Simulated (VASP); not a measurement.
## VASP 6.6.1 run: Mg₂Sn

INCAR

```
IVDW = 12
SIGMA = 0.02
IBRION = -1
EDIFF = 1E-7
LREAL = .FALSE.
NBANDS = 16
ENCUT = 800
LCHARG = .FALSE.
ISMEAR = -1
NSW = 0
PREC = Accurate
LWAVE = .FALSE.
ISIF = 2
LASPH = .TRUE.
GGA = PE
NELM = 96
```

KPOINTS

```
KPOINTS created by Atomic Simulation Environment
0
Gamma
6 6 6
0 0 0
```

POSCAR

```
Sn Mg
 1.0000000000000000
    -0.1278746673000000    3.3872580261000000    3.3872580261000000
     3.3872580261000000   -0.1278746673000000    3.3872580261000000
     3.3872580261000000    3.3872580261000000   -0.1278746673000000
 Sn  Mg
   1   2
Cartesian
 -0.0000000000000000 -0.0000000000000000 -0.0000000000000000
  1.6796598643213903  1.6796598643213903  1.6796598643213903
  4.9669815205786101  4.9669815205786110  4.9669815205786110
```

The recommended PBE PAW datasets give the neutral cell 18 valence electrons.

Command

```
mpirun -np 1 vasp_std
```

OSZICAR

```
N       E                     dE             d eps       ncg     rms          rms(c)
DAV:   1     0.104138780369E+03    0.10414E+03   -0.10333E+04  1032   0.155E+03
DAV:   2     0.115829025385E+01   -0.10298E+03   -0.10016E+03  1080   0.364E+02
DAV:   3    -0.744291707789E+01   -0.86012E+01   -0.85592E+01  1360   0.820E+01
DAV:   4    -0.766607793770E+01   -0.22316E+00   -0.22313E+00  1128   0.138E+01
DAV:   5    -0.767513505593E+01   -0.90571E-02   -0.90570E-02  1608   0.257E+00    0.313E+00
DAV:   6    -0.742064609836E+01    0.25449E+00   -0.23855E-01  1264   0.196E+00    0.169E+00
DAV:   7    -0.735960899367E+01    0.61037E-01   -0.18484E-01  1280   0.253E+00    0.494E-01
DAV:   8    -0.736144519078E+01   -0.18362E-02   -0.16331E-02  1320   0.147E+00    0.186E-01
DAV:   9    -0.736159060632E+01   -0.14542E-03   -0.10455E-03  1304   0.430E-01    0.564E-02
DAV:  10    -0.736163583458E+01   -0.45228E-04   -0.53880E-05  1264   0.719E-02    0.133E-02
DAV:  11    -0.736164584061E+01   -0.10006E-04   -0.70248E-06  1144   0.145E-02    0.637E-03
DAV:  12    -0.736165141282E+01   -0.55722E-05   -0.84877E-06  1088   0.154E-02    0.318E-03
DAV:  13    -0.736165137124E+01    0.41581E-07   -0.27585E-07  1264   0.274E-03
   1 F= -.81912245E+01 E0= -.81909553E+01  d E =-.538351E-03
```

From OUTCAR

```
k-points           NKPTS =     32   k-points in BZ     NKDIM =     32   number of bands    NBANDS=     16

   NELECT =      18.0000    total number of electrons

   dimension x,y,z NGX =    48 NGY =   48 NGZ =   48
   dimension x,y,z NGXF=    96 NGYF=   96 NGZF=   96

  energy-cutoff  :      800.00
  volume of cell :       82.13
      direct lattice vectors                 reciprocal lattice vectors
    -0.127874667  3.387258026  3.387258026    -0.139505546  0.144978736  0.144978736
     3.387258026 -0.127874667  3.387258026     0.144978736 -0.139505546  0.144978736
     3.387258026  3.387258026 -0.127874667     0.144978736  0.144978736 -0.139505546

 k-points in reciprocal lattice and weights: KPOINTS created by Atomic Simulation Env
   0.00000000  0.00000000  0.00000000       0.005
   0.16666667  0.00000000  0.00000000       0.028
   0.33333333  0.00000000  0.00000000       0.028
   0.50000000  0.00000000  0.00000000       0.014
   0.16666667  0.16666667  0.00000000       0.028
   0.33333333  0.16666667  0.00000000       0.056
   0.50000000  0.16666667  0.00000000       0.056
  -0.33333333  0.16666667  0.00000000       0.056
   ...

 E-fermi :   3.7532

 k-point     1 :       0.0000    0.0000    0.0000
  band No.  band energies     occupation
      1     -17.0839      2.00000
      2     -17.0839      2.00000
      3     -17.0823      2.00000
      4     -17.0496      2.00000
      5     -17.0496      2.00000
      6      -4.9697      2.00000
      7       3.7770      0.46649
      8       3.7770      0.46649
      9       4.0242      0.00000
     10       4.8097      0.00000
     11       5.7444      0.00000
     12       5.7444      0.00000
     13       6.4551      0.00000
     14       7.5392      0.00000
     15       9.2348      0.00000
     16       9.2348      0.00000

 k-point     2 :       0.1667    0.0000    0.0000
  band No.  band energies     occupation
      1     -17.0836      2.00000
      2     -17.0833      2.00000
      3     -17.0818      2.00000
      4     -17.0498      2.00000
      5     -17.0493      2.00000
      6      -4.7675      2.00000
      7       1.9566      2.00000
      8       3.5207      1.99998
      9       3.7043      1.84035
     10       5.0675      0.00000
     11       6.1863      0.00000
     12       6.4953      0.00000
     13       7.0700      0.00000
     14       8.1176      0.00000
     15       8.3440      0.00000
     16       8.6033      0.00000

 k-point     3 :       0.3333    0.0000    0.0000
  band No.  band energies     occupation
      1     -17.0833      2.00000
      2     -17.0820      2.00000
      3     -17.0807      2.00000
      4     -17.0500      2.00000
      5     -17.0487      2.00000
      6      -4.2399      2.00000
      7       0.0713      2.00000
      8       3.1931      2.00000
      9       3.3355      2.00000
     10       4.5834      0.00000
     11       6.2530      0.00000
     12       6.4616      0.00000
     13       8.0997      0.00000
     14       8.6077      0.00000
     15       8.6080      0.00000
     16       9.7073      0.00000

 ...

  Total      -1.63253    -1.63253    -1.63253     0.53863     0.53863     0.53863
  in kB     -31.84833   -31.84833   -31.84833    10.50782    10.50782    10.50782
  external pressure =      -31.85 kB  Pullay stress =        0.00 kB

 POSITION                                       TOTAL-FORCE (eV/Angst)
 -----------------------------------------------------------------------------------
      0.00000      0.00000      0.00000         0.000000     -0.000000      0.000000
      1.67966      1.67966      1.67966         0.013907      0.013907      0.013907
      4.96698      4.96698      4.96698        -0.013907     -0.013907     -0.013907
 -----------------------------------------------------------------------------------
    total drift:                               -0.000000     -0.000000      0.000000

  FREE ENERGIE OF THE ION-ELECTRON SYSTEM (eV)
  ---------------------------------------------------
  free  energy   TOTEN  =        -8.1912245072 eV

  energy  without entropy=       -8.1906861566  energy(sigma->0) =       -8.19095533
```

It converged. Results: gap between bands v and c on the k mesh -0.51 eV (bands overlap: a metal); least direct gap on the k mesh 0.79 eV; pressure -3.2 GPa; largest force 0.02 eV/Å. Band v is the last that the valence electrons fill when counted band by band, and c is the next.

On sound settings PBE gives a gap of -0.51 eV on its mesh and a pressure of -1.5 GPa for the intended cell.

The run took about 82 s on one core of a shared host (Intel Xeon Platinum 8488C) and held 0.33 GiB at most.
